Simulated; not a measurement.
**Sr3SnO: start and end of a relaxation**

The guess for Sr3SnO was proposed by analogy with related compounds (Imma, No. 74). Its size is a guess.

start:

Space group Imma (No. 74). a = 7.180 Å, b = 10.100 Å, c = 7.180 Å, α = 90.00°, β = 90.00°, γ = 90.00°
```
atom  site  symmetry       x       y       z
  Sr    4e       mm2  0.5000  0.7500  0.4600
  Sr    8g       .2. 0.2500  0.4800  0.2500
  Sn    4e       mm2  0.5000  0.2500  0.0020
   O    4a     2/m.. 0.0000  0.0000  0.0000
```

The calculation used DFT PBE, scalar-relativistic, plane waves, PAW. Cutoff 420 eV, Gaussian smearing, Γ-centred meshes. Cell and atoms relax first on a coarse mesh, the cell is then made exact in the group found at 0.06 to 0.08 Å, and last on a converged mesh; the steps can't lower the symmetry of their start. No spin polarisation.

end:

Space group Pm-3m (No. 221). a = 5.173 Å, b = 5.173 Å, c = 5.173 Å, α = 90.00°, β = 90.00°, γ = 90.00°
| atom | site | symmetry | x | y | z |
| --- | --- | --- | --- | --- | --- |
| Sr | 3d | 4/mm.m | 0.0000 | 0.5000 | 0.0000 |
| Sn | 1b | m-3m | 0.5000 | 0.5000 | 0.5000 |
| O | 1a | m-3m | 0.0000 | 0.0000 | 0.0000 |

The symmetry goes from Imma (No. 74) to Pm-3m (No. 221), and the primitive cell from 10 to 5 atoms. The end has the antiperovskite type. The volume per atom grows by 6.4 %, from 26.0 to 27.7 Å³. The shortest distance goes from 2.54 Å (Sr–O) to 2.59 Å (Sr–O). The end is written in a standard setting, so origin, axes and order of atoms can differ from the start's.

For Sr3SnO, the volume per atom is 27.69 Å³, the density is 4.77 g/cm³ and the formation energy is −1.51 eV/atom. The gap on the 6×6×6 mesh of the 10-atom cell is 0 eV (the bands meet within 0.015 eV).

Formation energies are uncorrected and refer to the elements' standard structures at the same level (O₂ as a molecule). The references include grey tin. A negative formation energy is needed for stability but isn't enough: competing phases decide.

The last run used Gaussian smearing of 0.10 eV. The zero gap may come from the functional, which often closes small gaps, or the cell may be a true semimetal. A later test with randomly moved atoms came back to the same energy, though modes that don't fit the test's cell weren't probed.

Time and hardware: of two of the runs behind this (PBE cell relaxation; inputs of 10 atoms), the shorter took 25 s of wall time and the longer 2.5 min, on one thread of Intel Xeon 6975P-C (Granite Rapids). Launch command: `dft run input.yaml --threads 1 --pin off --max-ram 2560MiB --backend cpu --events-out ev --progress --plain --runs-dir out`. The hosts were shared, so the times are rough. The program was a development build.
